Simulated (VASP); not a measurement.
VASP 6.6.1, PBE single-point calculation, HgSe (strained zincblende)

INCAR

```
ISIF = 2
LREAL = .FALSE.
LASPH = .TRUE.
EDIFF = 1E-7
LCHARG = .TRUE.
NBANDS = 16
IBRION = -1
LELF = .TRUE.
SIGMA = 0.02
NELM = 120
ENCUT = 520
GGA = PE
PREC = Accurate
ISMEAR = -1
NSW = 0
LWAVE = .FALSE.
```

KPOINTS

```
KPOINTS created by Atomic Simulation Environment
0
Gamma
8 8 8
0 0 0
```

KPOINTS_OPT

```
special points
7
Reciprocal
0.0000000000 0.0000000000 0.0000000000 1
-0.5000000000 -0.5000000000 0.0000000000 1
-0.3750000000 -0.3750000000 0.2500000000 1
-0.3750000000 0.0000000000 0.3750000000 1
0.0000000000 0.0000000000 0.5000000000 1
-0.5000000000 -0.2500000000 0.2500000000 1
-0.0227860000 -0.0227860000 0.0000000000 1
```

POSCAR

```
Hg Se
 1.0000000000000000
     0.0000000000000000    3.0617384462000001    3.1400394778999998
     3.0617384462000001    0.0000000000000000    3.1400394778999998
     3.0617384462000001    3.0617384462000001    0.0000000000000000
 Hg  Se
   1   1
Cartesian
  0.0000000000000000  0.0000000000000000  0.0000000000000000
  1.5308692231000001  1.5308692231000001  1.5700197389499999
```

VASP ran with the recommended PBE PAW datasets (18 valence electrons in the cell).

Command

```
mpirun -np 1 vasp_std
```

OSZICAR

```
N       E                     dE             d eps       ncg     rms          rms(c)
DAV:   1     0.110910083139E+03    0.11091E+03   -0.85048E+03  1904   0.998E+02
DAV:   2    -0.310174962132E+00   -0.11122E+03   -0.10344E+03  2192   0.239E+02
DAV:   3    -0.435819852282E+01   -0.40480E+01   -0.40371E+01  2256   0.469E+01
DAV:   4    -0.437508705573E+01   -0.16889E-01   -0.16887E-01  2376   0.312E+00
DAV:   5    -0.437517950991E+01   -0.92454E-04   -0.92454E-04  2344   0.206E-01    0.718E+00
DAV:   6    -0.407960118387E+01    0.29558E+00   -0.49247E-01  2800   0.979E+00    0.571E+00
DAV:   7    -0.406960696893E+01    0.99942E-02   -0.11380E-01  2104   0.238E+00    0.259E+00
DAV:   8    -0.406885443481E+01    0.75253E-03   -0.13562E-02  2256   0.139E+00    0.188E-01
DAV:   9    -0.406872242304E+01    0.13201E-03   -0.14872E-03  2360   0.541E-01    0.629E-02
DAV:  10    -0.406872831492E+01   -0.58919E-05   -0.15073E-04  2416   0.153E-01    0.317E-02
DAV:  11    -0.406874512105E+01   -0.16806E-04   -0.57934E-05  2328   0.753E-02    0.234E-02
DAV:  12    -0.406874336049E+01    0.17606E-05   -0.89348E-06  2224   0.403E-02    0.693E-03
DAV:  13    -0.406874337864E+01   -0.18145E-07   -0.72398E-07  2400   0.526E-03
   1 F= -.40687434E+01 E0= -.40686838E+01  d E =-.119127E-03
       N       E                     dE             ncg
DAV:   1     0.188265533599E+04   -0.27920E+04      224
DAV:   2     0.110924002074E+04   -0.77342E+03      272
DAV:   3     0.107946651821E+04   -0.29774E+02      248
DAV:   4     0.107934369871E+04   -0.12282E+00      320
DAV:   5     0.107934299311E+04   -0.70560E-03      264
DAV:   6     0.107934298486E+04   -0.82508E-05      304
DAV:   7     0.107934298473E+04   -0.13109E-06      272
DAV:   8     0.107934298472E+04   -0.24761E-08      256
```

From OUTCAR

```
k-points           NKPTS =     59   k-points in BZ     NKDIM =     59   number of bands    NBANDS=     16

   NELECT =      18.0000    total number of electrons

   dimension x,y,z NGX =    36 NGY =   36 NGZ =   32
   dimension x,y,z NGXF=    72 NGYF=   72 NGZF=   64

  energy-cutoff  :      520.00
  volume of cell :       58.87
      direct lattice vectors                 reciprocal lattice vectors
     0.000000000  3.061738446  3.140039478    -0.163305916  0.163305916  0.159233667
     3.061738446  0.000000000  3.140039478     0.163305916 -0.163305916  0.159233667
     3.061738446  3.061738446  0.000000000     0.163305916  0.163305916 -0.159233667

 k-points in reciprocal lattice and weights: KPOINTS created by Atomic Simulation Env
   0.00000000  0.00000000  0.00000000       0.002
   0.12500000  0.00000000  0.00000000       0.016
   0.25000000  0.00000000  0.00000000       0.016
   0.37500000 -0.00000000  0.00000000       0.016
   0.50000000  0.00000000  0.00000000       0.008
   0.12500000  0.12500000  0.00000000       0.004
   0.25000000  0.12500000  0.00000000       0.016
   0.37500000  0.12500000  0.00000000       0.016
   ...

 E-fermi :   1.3450

 k-point     1 :       0.0000    0.0000    0.0000
  band No.  band energies     occupation
      1     -11.8302      2.00000
      2      -5.5941      2.00000
      3      -5.5816      2.00000
      4      -5.5816      2.00000
      5      -4.9294      2.00000
      6      -4.9087      2.00000
      7       0.3221      2.00000
      8       1.2625      1.96826
      9       1.3441      1.02279
     10       1.3441      1.02278
     11       6.8676      0.00000
     12       6.8676      0.00000
     13       6.8716      0.00000
     14       9.7400      0.00000
     15      12.3567      0.00000
     16      12.7173      0.00000

 k-point     2 :       0.1250    0.0000    0.0000
  band No.  band energies     occupation
      1     -11.7703      2.00000
      2      -5.5671      2.00000
      3      -5.5535      2.00000
      4      -5.5512      2.00000
      5      -4.9299      2.00000
      6      -4.9120      2.00000
      7      -0.5258      2.00000
      8       1.1418      1.99992
      9       1.2027      1.99838
     10       1.9047      0.00000
     11       6.5195      0.00000
     12       7.0698      0.00000
     13       7.0790      0.00000
     14      10.7037      0.00000
     15      11.6160      0.00000
     16      11.8574      0.00000

 k-point     3 :       0.2500    0.0000    0.0000
  band No.  band energies     occupation
      1     -11.6218      2.00000
      2      -5.5043      2.00000
      3      -5.4904      2.00000
      4      -5.4133      2.00000
      5      -4.9206      2.00000
      6      -4.9110      2.00000
      7      -1.8387      2.00000
      8       0.8119      2.00000
      9       0.8863      2.00000
     10       2.3654      0.00000
     11       6.6727      0.00000
     12       7.4138      0.00000
     13       7.4721      0.00000
     14      10.8646      0.00000
     15      11.4352      0.00000
     16      11.5020      0.00000

 k-point     4 :       0.3750   -0.0000    0.0000
  band No.  band energies     occupation
      1     -11.4674      2.00000
      2      -5.4561      2.00000
      3      -5.4377      2.00000
      4      -5.0609      2.00000
      5      -4.8934      2.00000
      6      -4.8908      2.00000
      7      -3.1088      2.00000
      8       0.5049      2.00000
      9       0.5938      2.00000
     10       2.4376      0.00000
     11       7.4703      0.00000
     12       7.6555      0.00000
     13       7.6768      0.00000
     14      10.5284      0.00000
     15      12.1235      0.00000
     16      12.1712      0.00000

 k-point     5 :       0.5000    0.0000    0.0000
  band No.  band energies     occupation
      1     -11.4017      2.00000
      2      -5.4408      2.00000
      3      -5.4201      2.00000
      4      -4.8798      2.00000
      5      -4.8757      2.00000
      6      -4.6298      2.00000
      7      -3.8813      2.00000
      8       0.3822      2.00000
      9       0.4774      2.00000
     10       2.4221      0.00000
     11       7.5163      0.00000
     12       7.6713      0.00000
     13       8.2306      0.00000
     14      10.5453      0.00000
     15      12.9879      0.00000
     16      13.1104      0.00000

 k-point     6 :       0.1250    0.1250    0.0000
  band No.  band energies     occupation
      1     -11.7520      2.00000
      2      -5.5870      2.00000
      3      -5.5269      2.00000
      4      -5.5269      2.00000
      5      -4.9505      2.00000
      6      -4.8957      2.00000
      7      -0.6393      2.00000
      8       0.9733      2.00000
      9       0.9733      2.00000
     10       2.2824      0.00000
     11       6.0760      0.00000
     12       7.3640      0.00000
     13       7.3640      0.00000
     14      10.4500      0.00000
     15      11.0940      0.00000
     16      12.7630      0.00000

 k-point     7 :       0.2500    0.1250    0.0000
  band No.  band energies     occupation
      1     -11.6338      2.00000
      2      -5.5369      2.00000
      3      -5.4600      2.00000
      4      -5.4399      2.00000
      5      -4.9587      2.00000
      6      -4.8847      2.00000
      7      -1.5675      2.00000
      8       0.5892      2.00000
      9       0.6150      2.00000
     10       2.8884      0.00000
     11       5.9011      0.00000
     12       7.6117      0.00000
     13       7.8580      0.00000
     14      10.1175      0.00000
     15      12.1111      0.00000
     16      12.3902      0.00000

 k-point     8 :       0.3750    0.1250    0.0000
  band No.  band energies     occupation
      1     -11.4804      2.00000
      2      -5.4632      2.00000
      3      -5.3999      2.00000
      4      -5.2016      2.00000
      5      -4.9209      2.00000
      6      -4.8732      2.00000
      7      -2.7313      2.00000
      8       0.1273      2.00000
      9       0.3391      2.00000
     10       3.1421      0.00000
     11       6.5262      0.00000
     12       7.6322      0.00000
     13       8.1051      0.00000
     14      10.7826      0.00000
     15      11.9433      0.00000
     16      12.6626      0.00000

 k-point     9 :       0.5000    0.1250    0.0000
  band No.  band energies     occupation
      1     -11.3830      2.00000
      2      -5.4301      2.00000
      3      -5.3790      2.00000
      4      -4.9351      2.00000
      5      -4.8754      2.00000
      6      -4.6799      2.00000
      7      -3.6888      2.00000
      8      -0.2210      2.00000
      9       0.2834      2.00000
     10       3.1504      0.00000
     11       6.9576      0.00000
     12       8.0308      0.00000
     13       8.1638      0.00000
     14      11.1702      0.00000
     15      12.3472      0.00000
     16      13.0873      0.00000

 k-point    10 :      -0.3750    0.1250    0.0000
  band No.  band energies     occupation
      1     -11.4032      2.00000
      2      -5.4267      2.00000
      3      -5.3984      2.00000
      4      -4.9670      2.00000
      5      -4.9059      2.00000
      6      -4.7710      2.00000
      7      -3.4262      2.00000
      8      -0.3135      2.00000
      9       0.4766      2.00000
     10       3.1265      0.00000
     11       7.1492      0.00000
     12       7.8165      0.00000
     13       7.8695      0.00000
     14      11.3681      0.00000
     15      11.8736      0.00000
     16      12.9632      0.00000

 k-point    11 :      -0.2500    0.1250    0.0000
  band No.  band energies     occupation
      1     -11.5279      2.00000
      2      -5.4569      2.00000
      3      -5.4541      2.00000
      4      -5.3000      2.00000
      5      -4.9338      2.00000
      6      -4.8704      2.00000
      7      -2.3349      2.00000
      8      -0.0787      2.00000
      9       0.8240      2.00000
     10       3.0127      0.00000
     11       6.6393      0.00000
     12       7.5046      0.00000
     13       7.6196      0.00000
     14      10.9746      0.00000
     15      11.6023      0.00000
     16      12.5174      0.00000

 k-point    12 :      -0.1250    0.1250    0.0000
  band No.  band energies     occupation
      1     -11.6794      2.00000
      2      -5.5280      2.00000
      3      -5.5213      2.00000
      4      -5.4800      2.00000
      5      -4.9313      2.00000
      6      -4.9069      2.00000
      7      -1.2336      2.00000
      8       0.4913      2.00000
      9       1.1353      1.99994
     10       2.5345      0.00000
     11       6.2067      0.00000
     12       7.2402      0.00000
     13       7.5330      0.00000
     14      11.0258      0.00000
     15      11.5247      0.00000
     16      11.7852      0.00000

 ...

  Total        0.8315069      0.8315069      0.7121913      0.0000000      0.0000000      0.0000000
  in kB       22.6295106     22.6295106     19.3823291      0.0000000      0.0000000      0.0000000
  external PRESSURE =      21.5471168 kB  Pullay stress =       0.0000000 kB

 POSITION                                       TOTAL-FORCE (eV/Angst)
 -----------------------------------------------------------------------------------
      0.00000      0.00000      0.00000        -0.000000     -0.000000     -0.000000
      1.53087      1.53087      1.57002         0.000000      0.000000      0.000000
 -----------------------------------------------------------------------------------
    total drift:                                0.000000      0.000000     -0.000000

  FREE ENERGIE OF THE ION-ELECTRON SYSTEM (eV)
  ---------------------------------------------------
  free  energy   TOTEN  =        -4.0687433786 eV

  energy  without entropy=       -4.0686242520  energy(sigma->0) =       -4.06868382
```

* gap between bands v and c: -0.01 eV (bands overlap: a metal)
* least direct gap: 0.00 eV
* pressure: 2.2 GPa

Band v is the last that the valence electrons fill when counted band by band, and c is the next.

The run took about 42 s on one core of a shared host (Intel Xeon Platinum 8488C) and held 0.24 GiB at most.
